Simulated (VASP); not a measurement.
# CrI3 in VASP: phonons with LDA

Aim: the phonons of CrI3 with LDA.

Everything below comes from runs of VASP 6.6.1. Logs are shortened: lines on timing, memory, paths and dates and some standing lists are left out, and cuts for length are marked.

**1. The structure**

The cell holds a slab with vacuum, 8 atoms: a = 6.686 Å, b = 6.686 Å, c = 21.099 Å, α = 90.00°, β = 90.00°, γ = 120.00°.

The cell was built by a generator and needn't be a form met in nature.

**2. Phonons, LDA, collinear spin, ferromagnetic start**

POSCAR

```
CrI3
1.0
    6.6861426869      0.0000000000      0.0000000000
   -3.3430713435      5.7903694201      0.0000000000
    0.0000000000      0.0000000000     21.0988010100
  I               Cr
     6     2
Direct
     0.0000000000000000    0.3507413077690344    0.4277064735690388
     0.6492586922309656    0.6492586922309656    0.4277064735690388
     0.3507413077690344    0.0000000000000000    0.4277064735690388
     0.3507413077690344    0.3507413077690344    0.5722935264309612
     0.6492586922309656    0.0000000000000000    0.5722935264309612
     0.0000000000000000    0.6492586922309656    0.5722935264309612
     0.6666666699999979    0.3333333300000021    0.5000000000000000
     0.3333333300000021    0.6666666699999979    0.5000000000000000
```

INCAR.step1

```
SYSTEM = CrI3
PREC = Accurate ; ENCUT = 600
EDIFF = 1E-8 ; ISMEAR = 0
SIGMA = 0.03 ; LREAL = .FALSE.
LASPH = .TRUE. ; NELM = 150
ALGO = Normal ; ISIF = 2
LWAVE = .FALSE. ; LCHARG = .FALSE.
ISPIN = 2 ; MAGMOM = 0 0 0 0 0 0 3 3
LORBIT = 11 ; LMAXMIX = 4
GGA = CA ; AMIX = 0.2
BMIX = 1E-4 ; AMIX_MAG = 0.8
BMIX_MAG = 1E-4 ; LATTICE_CONSTRAINTS = .TRUE. .TRUE. .FALSE.
KPAR = 4 ; IBRION = 2
NSW = 40 ; EDIFFG = -0.002
```

INCAR.step2

```
SYSTEM = CrI3
PREC = Accurate ; ENCUT = 600
EDIFF = 1E-8 ; ISMEAR = 0
SIGMA = 0.03 ; LREAL = .FALSE.
LASPH = .TRUE. ; NELM = 150
ALGO = Normal ; ISIF = 2
LWAVE = .FALSE. ; LCHARG = .FALSE.
ISPIN = 2 ; MAGMOM = 0 0 0 0 0 0 3 3
LORBIT = 11 ; LMAXMIX = 4
GGA = CA ; AMIX = 0.2
BMIX = 1E-4 ; AMIX_MAG = 0.8
BMIX_MAG = 1E-4 ; LATTICE_CONSTRAINTS = .TRUE. .TRUE. .FALSE.
KPAR = 4 ; IBRION = 6
NFREE = 2 ; POTIM = 0.015
NSW = 1
```

KPOINTS

```
Automatic mesh
0
G
  6 6 1
  0 0 0
```

Potentials or basis: VASP PAW LDA potentials, release 64 (I, Cr_pv).

Run with:

```
$ cat potpaw_LDA.64/I/POTCAR potpaw_LDA.64/Cr_pv/POTCAR > POTCAR
$ cp INCAR.step1 INCAR
$ mpirun -np 4 vasp_std > vasp.out
$ cp CONTCAR POSCAR
$ cp INCAR.step2 INCAR
$ mpirun -np 4 vasp_std > vasp.out
```

OUTCAR:

```text
SYSTEM = CrI3
   PREC = Accurate
   ENCUT = 600
   EDIFF = 1E-8
   ISMEAR = 0
   LREAL = .FALSE.
   LASPH = .TRUE.
   NELM = 150
   ISIF = 2
   ISPIN = 2
   LORBIT = 11
   GGA = CA
   AMIX = 0.2
   AMIX_MAG = 0.8
   IBRION = 6
   NFREE = 2
   POTIM = 0.015
   NSW = 1

 ion  position               nearest neighbor table
   1  0.000  0.351  0.428-   7 2.65   8 2.65
   2  0.649  0.649  0.428-   7 2.65   8 2.65
   3  0.351  0.000  0.428-   8 2.65   7 2.65
   4  0.351  0.351  0.572-   8 2.65   7 2.65
   5  0.649  0.000  0.572-   7 2.65   8 2.65
   6  0.000  0.649  0.572-   8 2.65   7 2.65
   7  0.667  0.333  0.500-   5 2.65   1 2.65   3 2.65   6 2.65   2 2.65   4 2.65
   8  0.333  0.667  0.500-   3 2.65   6 2.65   5 2.65   1 2.65   4 2.65   2 2.65

  LATTYP: Found a hexagonal cell.
 ALAT       =     6.6861426869
 C/A-ratio  =     3.1556013681

  Lattice vectors:

 A1 = (   6.6861426869,   0.0000000000,   0.0000000000)
 A2 = (  -3.3430713435,   5.7903694201,   0.0000000000)
 A3 = (   0.0000000000,   0.0000000000,  21.0988010100)

Analysis of symmetry for initial positions (statically):
=====================================================================
 Subroutine PRICEL returns:
 Original cell was already a primitive cell.

 Routine SETGRP: Setting up the symmetry group for a
 hexagonal supercell.

 Subroutine GETGRP returns: Found 12 space group operations
 (whereof 12 operations were pure point group operations)
 out of a pool of 24 trial point group operations.

The static configuration has the point symmetry D_3d.

Analysis of symmetry for dynamics (positions and initial velocities):
=====================================================================
 Subroutine PRICEL returns:
 Original cell was already a primitive cell.

 Routine SETGRP: Setting up the symmetry group for a
 hexagonal supercell.

 Subroutine GETGRP returns: Found 12 space group operations
 (whereof 12 operations were pure point group operations)
 out of a pool of 24 trial point group operations.

The dynamic configuration has the point symmetry D_3d.

Analysis of structural, dynamic, and magnetic symmetry:
[... 509 lines left out ...]

 spin component 1

 k-point     1 :       0.0000    0.0000    0.0000
  band No.  band energies     occupation
      1     -46.0572      1.00000
      2     -46.0556      1.00000
      3     -46.0451      1.00000
      4     -46.0451      1.00000
      5     -46.0406      1.00000
      6     -46.0406      1.00000
[... 349 lines left out ...]
     41       1.7413      0.00000
     42       1.7503      0.00000
 Fermi energy:        -2.3628621300

 spin component 2

 k-point     1 :       0.0000    0.0000    0.0000
  band No.  band energies     occupation
      1     -43.4416      1.00000
      2     -43.4394      1.00000
      3     -43.4053      1.00000
      4     -43.4053      1.00000
      5     -43.3997      1.00000
      6     -43.3997      1.00000
[... 384 lines left out ...]
  FREE ENERGIE OF THE ION-ELECTRON SYSTEM (eV)
  ---------------------------------------------------
  free  energy   TOTEN  =       -35.3861649152 eV

  energy  without entropy=      -35.3861649152  energy(sigma->0) =      -35.38616492

 INTERNAL STRAIN TENSORS FROM DISPLACED ATOMS
 ============================================

 INTERNAL STRAIN TENSOR FOR ION    1 for displacements in x,y,z  (eV/Angst):
          X           Y           Z          XY          YZ          ZX
  --------------------------------------------------------------------------------
  x    -5.85528     1.29309    -1.65589     2.30456     1.59776     6.79062
  y     1.64641     6.25554     2.86809     0.91311     4.94570     1.59776
  z     5.78504     4.26159    10.30447     1.31934     3.20596    -1.85097

 INTERNAL STRAIN TENSOR FOR ION    8 for displacements in x,y,z  (eV/Angst):
          X           Y           Z          XY          YZ          ZX
  --------------------------------------------------------------------------------
  x     0.00000    -0.00000     0.00000    -1.75410    -0.66425    -0.00000
  y    -1.75410     1.75410     0.00000    -0.00000     0.00000     0.66425
  z    -0.00000    -0.00000     0.00000    -0.00000     0.00000     0.00000

 Eigenvectors and eigenvalues of the dynamical matrix
 ----------------------------------------------------

   1 f  =    7.945861 THz    49.925314 2PiTHz  265.045379 cm-1    32.861424 meV
             X         Y         Z           dx          dy          dz
     -1.172553  2.030922  9.024094     0.033316   -0.057705   -0.139357
      2.170518  3.759448  9.024094     0.033316    0.057705   -0.139357
      2.345106  0.000000  9.024094    -0.066632    0.000000   -0.139357
      1.172553  2.030922 12.074707     0.033316    0.057705   -0.139357
      4.341036  0.000000 12.074707    -0.066632    0.000000   -0.139357
     -2.170518  3.759448 12.074707     0.033316   -0.057705   -0.139357
      3.343071  1.930123 10.549401    -0.000000   -0.000000    0.654538
     -0.000000  3.860246 10.549401    -0.000000   -0.000000    0.654538
[... 243 lines left out ...]
  24 f/i=    0.006897 THz     0.043335 2PiTHz    0.230060 cm-1     0.028524 meV
             X         Y         Z           dx          dy          dz
     -1.172553  2.030922  9.024094     0.000474   -0.000821    0.383087
      2.170518  3.759448  9.024094     0.000474    0.000821    0.383087
      2.345106  0.000000  9.024094    -0.000948   -0.000000    0.383087
      1.172553  2.030922 12.074707     0.000474    0.000821    0.383087
      4.341036  0.000000 12.074707    -0.000948   -0.000000    0.383087
     -2.170518  3.759448 12.074707     0.000474   -0.000821    0.383087
      3.343071  1.930123 10.549401    -0.000000   -0.000000    0.244398
     -0.000000  3.860246 10.549401    -0.000000   -0.000000    0.244398

 ELASTIC MODULI CONTR FROM IONIC RELAXATION (kBar)
 Direction    XX          YY          ZZ          XY          YZ          ZX
 --------------------------------------------------------------------------------
 XX        -108.6293    -41.8150    -89.8527      0.0000      0.0000     40.4904
 YY         -41.8150   -108.6293    -89.8527      0.0000     -0.0000    -40.4904
 ZZ         -89.8527    -89.8527   -185.5291      0.0000     -0.0000     -0.0000
 XY           0.0000      0.0000      0.0000    -33.4072    -40.4903      0.0000
 YZ           0.0000     -0.0000     -0.0000    -40.4903   -105.8357      0.0000
 ZX          40.4904    -40.4904     -0.0000      0.0000      0.0000   -105.8353
 --------------------------------------------------------------------------------

 total charge

# of ion       s       p       d       tot
------------------------------------------
    1        1.517   2.774   0.029   4.320
    2        1.517   2.774   0.029   4.320
    3        1.517   2.774   0.029   4.320
    4        1.517   2.774   0.029   4.320
    5        1.517   2.774   0.029   4.320
    6        1.517   2.774   0.029   4.320
    7        0.267   6.254   4.135  10.656
    8        0.267   6.254   4.135  10.656
--------------------------------------------------
tot          9.640  29.149   8.443  47.232

 magnetization (x)

# of ion       s       p       d       tot
------------------------------------------
    1       -0.000  -0.037   0.006  -0.031
    2       -0.000  -0.037   0.006  -0.031
    3       -0.000  -0.037   0.006  -0.031
    4       -0.000  -0.037   0.006  -0.031
    5       -0.000  -0.037   0.006  -0.031
    6       -0.000  -0.037   0.006  -0.031
    7        0.028   0.027   2.797   2.851
    8        0.028   0.027   2.797   2.851
--------------------------------------------------
tot          0.053  -0.166   5.632   5.519
```

OSZICAR.step1:

```text
N       E                     dE             d eps       ncg     rms          rms(c)
DAV:   1     0.513911385159E+03    0.51391E+03   -0.27796E+04  1416   0.129E+03
DAV:   2     0.256698342975E+02   -0.48824E+03   -0.47348E+03  1652   0.259E+02
DAV:   3    -0.349939660738E+02   -0.60664E+02   -0.59868E+02  1482   0.842E+01
[... 11 lines left out ...]
DAV:  15    -0.353872586877E+02    0.45536E-05   -0.14980E-05  1508   0.238E-02    0.226E-02
DAV:  16    -0.353872586943E+02   -0.66148E-08   -0.36542E-06  1538   0.855E-03    0.146E-02
DAV:  17    -0.353872585486E+02    0.14574E-06   -0.15864E-06  1322   0.829E-03    0.426E-03
DAV:  18    -0.353872584751E+02    0.73441E-07   -0.40917E-07  1324   0.498E-03    0.168E-03
DAV:  19    -0.353872584752E+02   -0.86402E-10   -0.64411E-08  1486   0.102E-03
   1 F= -.35387258E+02 E0= -.35387258E+02  d E =-.353873E+02  mag=     6.0000
```

It took 43 min on 4 MPI ranks of Intel Xeon 6975P-C (Granite Rapids), shared host; peak memory 2.4 GiB.

Results:

```yaml
Net_moment: 6.00 μB per cell
Site_moments: I -0.03; Cr +2.85 μB
Valence_electrons_inside_the_program's_atomic_spheres: I 4.32; Cr 10.66
Highest_phonon_frequency_at_Γ_LO-TO_splitting_left_out: 265 cm⁻¹
```

Phonon frequencies in cm⁻¹ (negative: imaginary):
| q point | frequencies |
| --- | --- |
| (0.000, 0.000, 0.000) | 0 0 0 51 51 57 77 81 81 89 103 103 109 109 115 115 130 135 219 228 228 243 243 265 |

The run has no spin-orbit coupling, so splittings on I are missing.
